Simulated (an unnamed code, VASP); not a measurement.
**Cross-check of Ga26N27 (V_Ga) between VASP and the unnamed code**

One calculation is typed for both programs; each brings its own data sets. How far apart do they land? The cell is taken from a series of runs on this material, whose earlier steps may have relaxed, scaled, displaced or heated it; both programs get it as it stands.

Main program and level: unnamed code; plane waves, with VASP 6.6.1 beside it; r2SCAN.

**1. The starting structure**

The cell holds 53 atoms: 26 Ga and 27 N. Cell: a = 9.542 Å, b = 9.542 Å, c = 9.542 Å, α = 60.0°, β = 60.0°, γ = 60.0°. It derives from GaN (GaN (F-43m)). Nearest the centre at fractional (0.333, 0.667, 0.667): N44 at 2.10 Å, N35 at 2.10 Å, N41 at 2.10 Å, N43 at 2.11 Å, Ga16 at 3.15 Å, Ga7 at 3.15 Å, Ga13 at 3.15 Å, Ga12 at 3.16 Å.

Coordinates:

```xyz
53
Lattice="0.0000 6.7473 6.7473 6.7473 0.0000 6.7473 6.7473 6.7473 0.0000" Properties=species:S:1:pos:R:3 pbc="T T T"
Ga   13.4845    6.7446    6.7515
Ga    8.9926    2.2523    6.7512
Ga   11.2266    4.5115    6.7554
Ga    8.9927    6.7443    2.2592
Ga    4.4943    2.2461    2.2529
Ga    6.7440    4.4957    2.2524
Ga   11.2266    6.7486    4.5184
Ga    6.7440    2.2455    4.5026
Ga    8.9895    4.5093    4.5162
Ga   13.4847    8.9985    9.0054
Ga    8.9970    4.5114    8.9852
Ga   11.2242    6.7453    8.9828
Ga    8.9970    8.9783    4.5183
Ga    4.4938    4.4957    4.5026
Ga    6.7576    6.7412    4.5161
Ga   11.2243    8.9759    6.7523
Ga    6.7576    4.5092    6.7481
Ga   13.4863   11.2379   11.2448
Ga    8.9929    6.7446   11.2430
Ga   11.2468    8.9985   11.2433
Ga    8.9929   11.2361    6.7515
Ga    4.5006    6.7443    6.7512
Ga    6.7598    8.9784    6.7555
Ga   11.2468   11.2364    9.0055
Ga    6.7597    6.7487    8.9853
Ga    8.9937    8.9759    8.9828
N     1.1209    1.1220    1.1289
N     3.3736    3.3677    1.1321
N     5.6223    5.6167    1.1324
N     3.3736    1.1253    3.3745
N     5.6192    3.3708    3.3777
N     7.8647    5.6163    3.3744
N     5.6223    1.1255    5.6236
N     7.8647    3.3675    5.6232
N    10.2078    5.5282    5.5351
N     1.1283    3.3709    3.3778
N     3.3738    5.6168    3.3808
N     5.6196    7.8614    3.3781
N     3.3738    3.3739    5.6236
N     5.6158    5.6164    5.6232
N     7.7763    7.9597    5.5349
N     5.6196    3.3713    7.8683
N     7.7762    5.5280    7.9667
N    10.2069    7.9586    7.9655
N     1.1211    5.6200    5.6269
N     3.3704    7.8693    5.6267
N     5.6192   10.1182    5.6341
N     3.3704    5.6198    7.8762
N     5.6160    7.8726    7.8795
N     7.8651   10.1212    7.8797
N     5.6192    5.6272   10.1251
N     7.8651    7.8728   10.1281
N    10.1098   10.1186   10.1255
```

**2. The unnamed code: single point, r2SCAN**

The unnamed code runs on its PAW soft_1 files.

With cell and atoms fixed, the geometry can't cause a difference; cores, projectors, grids and the points listed under the comparison can.

The input, input.yaml:

```yaml
crystal:
  checkpoint: "../qm1_M2.relax.run"
  host: checkpoint
basis:
  ecutwfc: 500
  xc_grid: 2
hamiltonian:
  xc: r2scan
  pseudopotentials: { kind: paw, paw: { folder: soft_1 } }
kpoints:
  mp_grid: { grid: [2, 2, 2], shift: [0.5, 0.5, 0.5] }
scf:
  occupations: { method: fermi_dirac, width: 0.01 }
  max_iter: 80
output:
  forces: true
  eigenvalues: true
  charged_corrections: { defect_position: [0.333333, 0.666667, 0.666667] }
checkpoint:
  read: "../qm1_M2.relax.run"
  write: "../qm1_M2.point_neutral.run"
  compress: false
  write_wavefunctions: false
  write_every: 100000
magnetization:
  spin_polarized: true
  initial_magnetization: 1
  spin_locking: { lock_magnetization: hard }
```

Launch:

```bash
dft run input.yaml --threads 4 --pin off --max-ram 15073MiB --backend cpu --events-out ev --progress --plain --runs-dir out
```

Numbers of over 12 decimals in the logs are rounded to 6 here.

Output:

```text
Warning: at least one further symmetry operation maps every atom of the structure, as the run holds it, onto an atom to within 2.37e-5 (fractional), and is not used: no operation is sought that the atoms, as the run holds them, miss by more than 2.00e-5, twice crystal.symmetry.tolerance (1.0e-5). The run uses 1 unitary operations. The run imposes no operation that its atoms and lattice do not hold. Figures that only  [...]
Warning: This run holds its total moment fixed (magnetization.spin_locking.lock_magnetization: hard) and mixes its density by anderson or broyden (scf.mixing.algorithm, typed or taken by auto). Slabs with a fixed moment have converged under broyden above another state at the same moment, at the default mixing steps and at smaller ones, and under scf.lower_state_search: standard, light or off a state that such a mixer [...]
checkpoint.read: neither the saved density nor the saved orbitals are used: the state is of another total charge, and does not settle where this run's electrons and spins go. The run starts from its atoms. Which states do: the manual's quickstart, A charge series.
crystal.checkpoint: the structure is that of <dir>, a `relax` run, at its step 9: its result, under r2scan at a charge of -1 e; 53 atoms read, 4 with a starting moment; this deck's charge is 0 e; this run starts in the magnetic order that was found there; no density is read with it (checkpoint.read); crystal.structure_sha256 for this input is
Engine: dft, aarch64-unknown-linux-gnu
Pseudopotentials: kind: paw
Pseudopotential: Ga, paw, valence charge 13, recommended cutoff 500 eV (meta_gga), soft_1/Ga.paw
Pseudopotential: N, paw, valence charge 5, recommended cutoff 500 eV (meta_gga), soft_1/N.paw
Functional definition: r2SCAN
  parameter k0 = 0.174
  parameter k1 = 0.065
  parameter a1 = 4.9479
  exchange = r2scan_x(k0 = k0, k1 = k1, a1 = a1)
  correlation = r2scan_c
Crystal: 53 atoms, lattice volume = 614.353 Å³
Basis set: ecut = 500 eV, 15593 PW (Γ), exchange–correlation on 144×144×144 points (8 copies of the dense FFT grid, shifted against one another)
Bands: 290, of which v1, the nominal top of the filled ones, is band 237 counted from 1 (236 counted from 0)
Symmetry: 1 space group operations
Space group: P1 (ITA 1), of the structure as read, at distance tolerance 8.5e-5 Å
Magnetic group: BNS 1.1 (UNI 1), of the structure as read, at distance tolerance 8.5e-5 Å
k-points: 4 of 8 (time reversal used)
Non-local potential: Ga, projectors of the file, l = 0: 2, l = 1: 2, l = 2: 3, l = 3: 1
Non-local potential: N, projectors of the file, l = 0: 2, l = 1: 2, l = 2: 1
PAW form: soft (Blöchl's): semilocal exchange-correlation on the pseudo side does not see the compensation charge
PAW frozen core: Ga, regenerated for the run's functional (the file was generated under x = pbe(κ = 0.804, μ = 0.219515), c = pbe(β = 0.066725))
PAW frozen core: N, regenerated for the run's functional (the file was generated under x = pbe(κ = 0.804, μ = 0.219515), c = pbe(β = 0.066725))
PAW one-centre angular grid: Ga, 590 points (default); XC on 160 Gauss nodes
PAW one-centre angular grid: N, 302 points (default); XC on 160 Gauss nodes
Initial density: superposition of atomic densities (chi_scale 0.1, normalization cell, long waves kept (reshape's long-wave potential 0.14 eV rms))
Starting moments: Σ|m| = 1 μB on 4 of 53 sites
Initial wavefunctions: pseudopotential atomic-orbital guess
Functional: x = r2scan, c = r2scan; τ floored in thin density (d = 2e-4 eV/Å³)
SCF iter   1: F=—  HF=-108975.901672 eV  |F-HF|=—  |Δ(HF+E_count)|=         —  Δρ=5.70e-2 (↑5.69e-2 ↓5.70e-2)  dr2=6.36e1  dr2_τ=1.80e0  dr2_m=9.25e-2  M=1.000 μB ∫|m|=1.153 μB  β_m=1.20  ethr=3.10e-3  ⟨swp⟩=5.0  Hψ=7278  notcnv=0  defer=17
[...]
k-point 1 ↑: bands = [... 233 lower, 8.3827, 8.4582, 8.6259, 8.6983, 9.6755, 12.9540, 13.3190, 13.5469, ... 49 higher]
  k-point 2 ↑: bands = [... 233 lower, 8.3162, 8.5145, 8.6048, 8.7365, 9.5350, 12.9620, 13.3221, 13.5684, ... 49 higher]
  k-point 3 ↓: bands = [... 233 lower, 8.5583, 8.7117, 9.0573, 9.5189, 9.9171, 12.9846, 13.3250, 13.5892, ... 49 higher]
```

Elapsed: 43 min, on 4 threads of Arm Neoverse V2, shared host; peak memory 6.1 GiB.

**3. VASP: single point, r2SCAN**

The same cell, functional, mesh and smearing now go to VASP, with its own data sets.

Lines of VASP's logs that name or quote its potential files are left out.

The input, INCAR:

```
SYSTEM = Ga26N27
PREC = Accurate
ENCUT = 580
EDIFF = 1E-06
NELM = 200
ISMEAR = -1
SIGMA = 0.01
LREAL = Auto
ALGO = Normal
METAGGA = R2SCAN
LASPH = .TRUE.
NBANDS = 274
ISPIN = 2
MAGMOM = 0 0 -0 -0 -0 -0 0 -0 0 -0 -0 -0 -0 -0 -0 0 0 -0 0 -0 -0 -0 -0 -0 0 0 0 -0 -0 0 -0 -0 -0 -0 0.43 -0.02 -0 -0.03 -0 -0 -0.55 0.08 0.43 0.35 0 0 -0.02 -0 0 -0 0.07 -0 0.08
LORBIT = 11
LWAVE = .FALSE.
LCHARG = .FALSE.
ISIF = 2
ISYM = 0
NUPDOWN = 1
GGA_COMPAT = .FALSE.
LMIXTAU = .TRUE.
```

The input, POSCAR:

```
Ga26N27
1.0
    0.0000000000      6.7472908298      6.7472908298
    6.7472908298      0.0000000000      6.7472908298
    6.7472908298      6.7472908298      0.0000000000
Ga N
26 27
Direct
    0.0008588197      0.9997627160      0.9987394445
    0.0008010632      0.9997781233      0.3330006906
    0.0029871804      0.9982170204      0.6656496277
    0.0008019209      0.3340256978      0.9987563356
    0.0003444966      0.3335547180      0.3325407791
    0.0003026178      0.3335241042      0.6659942088
    0.0029989757      0.6666685011      0.9971950014
    0.0003067983      0.6670144764      0.3324980103
    0.0026607325      0.6666717549      0.6656480186
    0.3348881043      0.9997795585      0.9987556702
    0.3334394499      0.9982399966      0.3351778257
    0.3337516486      0.9975609360      0.6659529545
    0.3334416815      0.3362108226      0.9972119966
    0.3337990869      0.3335225201      0.3324986038
    0.3334410776      0.3358736753      0.6656513738
    0.3337550355      0.6669811953      0.9965430954
    0.3334452252      0.6666678486      0.3348553324
    0.6666739150      0.9998978690      0.9988696962
    0.6665402510      0.9997595647      0.3330595689
    0.6665596275      0.9997769893      0.6670868485
    0.6665404929      0.3340826431      0.9987396857
    0.6665562586      0.3340268059      0.3330022878
    0.6650183446      0.3362050939      0.6656417974
    0.6665648493      0.6681145576      0.9987537582
    0.6650283407      0.6666641695      0.3351764449
    0.6643457014      0.6669750894      0.6659575500
    0.0837393902      0.0835745661      0.0825507451
    0.0834563773      0.0843345311      0.4156558838
    0.0835022260      0.0843228713      0.7489421190
    0.0834560664      0.4166778563      0.0833178433
    0.0836900731      0.4169100409      0.4158931340
    0.0834410396      0.4166636467      0.7489442909
    0.0835026429      0.7499637171      0.0833046573
    0.0834432760      0.7499632083      0.4156441588
    0.0633974197      0.7569453392      0.7559296936
    0.4164922865      0.0841255598      0.0830946097
    0.4167415346      0.0843229422      0.4157045346
    0.4164612798      0.0842061848      0.7486605359
    0.4167406391      0.4167260473      0.0833023907
    0.4167429453      0.4166626502      0.4156454620
    0.4237458947      0.3965680908      0.7559448875
    0.4164641115      0.7496829327      0.0831870236
    0.4237598156      0.7569704234      0.3955266842
    0.4236656062      0.7568797614      0.7558655322
    0.7503631559      0.0835863869      0.0825629294
    0.7503501847      0.0835746738      0.4159391084
    0.7509005933      0.0841205409      0.7486883414
    0.7503509499      0.4169625767      0.0825522201
    0.7511157164      0.4166789157      0.4156568528
    0.7511009534      0.4167266253      0.7489422719
    0.7509056595      0.7497158936      0.0830952992
    0.7511054635      0.7499624237      0.4157057191
    0.7509895931      0.7496826576      0.7486624730
```

The input, KPOINTS:

```
Points of the shifted mesh
8
Reciprocal
 0.2500000000  0.2500000000  0.2500000000 1
 0.2500000000  0.2500000000  0.7500000000 1
 0.2500000000  0.7500000000  0.2500000000 1
 0.2500000000  0.7500000000  0.7500000000 1
 0.7500000000  0.2500000000  0.2500000000 1
 0.7500000000  0.2500000000  0.7500000000 1
 0.7500000000  0.7500000000  0.2500000000 1
 0.7500000000  0.7500000000  0.7500000000 1
```

Potentials, in the order of the species: Ga_d and N (PBE family, release 64).

Launch:

```bash
export OMP_NUM_THREADS=3
mpirun -np 1 vasp_std
```

Output:

```text
[banner, memory and clock lines left out]
running    1 mpi-ranks, on    1 nodes
[...]
Offloading initialized ...    1 GPUs detected
[...]
|                                                                             |
|               ----> ADVICE to this user running VASP <----                  |
|                                                                             |
|     You enforced a specific xc type in the INCAR file but a different       |
|     [... a line on the potential file left out ...]
|     I HOPE YOU KNOW WHAT YOU ARE DOING!                                     |
|                                                                             |

 LDA part: xc-table for (None), standard interpolation
 POSCAR, INCAR and KPOINTS ok, starting setup
[...]
entering main loop
       N       E                     dE             d eps       ncg     rms          rms(c)
DAV:   1     0.942855132380E+04    0.94286E+04   -0.18443E+05  8984   0.350E+03
DAV:   2     0.191778273566E+04   -0.75108E+04   -0.71741E+04  8768   0.103E+03
DAV:   3    -0.318741014605E+03   -0.22365E+04   -0.21129E+04 10288   0.355E+02
DAV:   4    -0.655891055585E+03   -0.33715E+03   -0.32588E+03  9640   0.136E+02
[...]
DAV:  20    -0.572252721489E+03   -0.59509E-05   -0.26699E-05 11264   0.236E-02    0.422E-03
DAV:  21    -0.572252723818E+03   -0.23295E-05   -0.86778E-06  9424   0.218E-02    0.304E-03
DAV:  22    -0.572252724004E+03   -0.18595E-06   -0.50204E-06  7912   0.135E-02
   1 F= -.57225272E+03 E0= -.57225272E+03  d E =-.162942E-10  mag=     1.0000
```

Parts of OUTCAR (step 3):

```text
  FREE ENERGIE OF THE ION-ELECTRON SYSTEM (eV)
  ---------------------------------------------------
  free  energy   TOTEN  =      -572.2527240041 eV

  energy  without entropy=     -572.2527240040  energy(sigma->0) =     -572.25272400

 magnetization (x)
# of ion       s       p       d       tot
------------------------------------------
    1       -0.000   0.000   0.000   0.000
    2       -0.000   0.000   0.000   0.000
    3       -0.005  -0.011   0.007  -0.009
    4        0.000   0.000  -0.000  -0.000
    5       -0.000  -0.000  -0.000  -0.000
    6       -0.000  -0.000  -0.000  -0.000
    7       -0.005  -0.008   0.010  -0.003
    8       -0.000  -0.001  -0.000  -0.001
    9       -0.006  -0.007   0.011  -0.002
   10       -0.000  -0.000   0.000  -0.000
   11       -0.005  -0.011   0.007  -0.009
   12       -0.004  -0.010   0.005  -0.009
   13        0.006   0.013  -0.011   0.007
[...]
--------------------------------------------------
tot          0.002   0.700   0.047   0.749

[... 1 further part left out ...]
```

The gap is read on the k-mesh alone, so it is an upper bound where the band edges lie off the mesh. The PAW data sets were made with PBE, which is usual practice but a small mismatch for other functionals.

**4. Side by side**

Known differences besides the potentials themselves: VASP starts from the moments at which the unnamed code ended; VASP keeps PBE cores, the unnamed code makes them for the functional; the cutoff is 500 eV in the unnamed code and 580 eV in VASP (PREC = Accurate, projectors in real space); site moments are counted in spheres of each program's own size. Total energies have different zeros and are not compared.

Both answers:

```tsv
quantity	unnamed code	VASP	difference
total moment, fixed by the input (μB)	1.00	1.00	0.00
moment on N41 (μB)	-0.55	-0.53	-0.02
moment on N43 (μB)	0.43	0.41	+0.02
moment on N35 (μB)	0.43	0.41	+0.02
moment on N44 (μB)	0.35	0.33	+0.02
moment on N53 (μB)	0.08	0.07	+0.01
moment on N42 (μB)	0.08	0.07	+0.01
moment on N51 (μB)	0.07	0.07	+0.01
```

Forces on 10 of the 53 atoms, those with the largest forces and the largest differences (eV/Å; atoms numbered as in POSCAR):

```tsv
atom	unnamed code x, y, z	VASP x, y, z
Ga3	0.242, -0.223, 0.482	0.259, -0.243, 0.505
Ga7	0.308, 0.427, -0.216	0.325, 0.454, -0.241
Ga9	-0.468, -0.262, -0.190	-0.499, -0.279, -0.212
Ga11	0.482, -0.222, 0.242	0.501, -0.246, 0.269
Ga13	0.790, 0.499, -0.483	0.810, 0.531, -0.512
Ga15	-0.480, -0.797, -0.479	-0.512, -0.814, -0.506
Ga23	-0.483, 0.498, 0.789	-0.512, 0.527, 0.808
N35	0.024, -0.023, -0.051	-0.011, 0.013, -0.010
N43	-0.051, -0.023, 0.024	-0.008, 0.013, -0.014
N44	-0.038, -0.013, -0.039	-0.079, -0.058, -0.080
```

The forces differ by 15 meV/Å r.m.s., which is 6.8 % of the r.m.s. force of 0.222 eV/Å (both taken over all components).

**5. What came out**

* r.m.s. force difference (single point, r2SCAN): 6.8 % of the r.m.s. force

**Reading.** The r.m.s. force difference is 6.8 % of the r.m.s. force (single point, r2SCAN), beyond the 3 % picked in this series as the mark of a large difference. What causes the difference of the single point, r2SCAN pair stays open here. How closely two codes agree says nothing of how well the functional describes the real material.

[Lines on the potential files, build, host, timing and source positions are cut from VASP's logs without a mark.]

[Logs are printed without paths, hosts, clocks, repeated set-up lines and the standing remarks that a program may print on its own settings, such as how far it seeks lower states.]

[Hosts, paths, dates, database ids (printed as entryN), source tags and the programs' standing remarks are cut or masked in the printed files.]

[VASP runs that did not converge can be left out without a line of their own.]
